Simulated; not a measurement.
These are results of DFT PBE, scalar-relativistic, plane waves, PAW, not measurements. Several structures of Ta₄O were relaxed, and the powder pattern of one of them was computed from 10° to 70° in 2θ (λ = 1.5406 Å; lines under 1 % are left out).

Cu Kα1 powder pattern (kinematic, no thermal factors).
```
2θ (°)  relative intensity
 20.19                   1
 35.35                 100
 41.05                  48
 46.16                   2
 50.86                   3
 59.45                  35
 63.46                   1
```

Task: Which structure gives it?
A.

```
Ta O
1.0
     4.39405    0.00000    0.00000
     0.00000    4.39405    0.00000
     0.00000    0.00000    4.39405
Ta O
4 1
Direct
  0.26375 0.73625 0.26375
  0.73625 0.26375 0.26375
  0.73625 0.73625 0.73625
  0.26375 0.26375 0.73625
  0.00000 0.00000 0.00000
```

B.

```
Ta O
1.0
     2.95552   -4.67645    0.00000
     2.95552    4.67645    0.00000
    -0.63074    0.00000    2.84469
Ta O
4 1
Direct
  0.25434 0.74565 0.00000
  0.78026 0.78026 0.60067
  0.74565 0.25434 0.00000
  0.21974 0.21974 0.39933
  0.50000 0.50000 0.00000
```

C.

```
Ta O
1.0
     4.29459    0.00000    0.00000
     0.00000    4.29459    0.00000
     0.00000    0.00000    4.29459
Ta O
4 1
Cartesian
  2.1473 0.0000 0.0000
  0.0000 2.1473 0.0000
  0.0000 0.0000 2.1473
  2.1473 2.1473 2.1473
  0.0000 0.0000 0.0000
```

Result: A. Its strongest line, at 2θ = 35.35°, has d = λ/(2 sin θ) = 2.537 Å and is the (1 1 1) reflection of the conventional P-43m cell with a = 4.394 Å. The others have their strongest lines at 36.6° (B); 36.2° (C).

The cells needn't be stable.
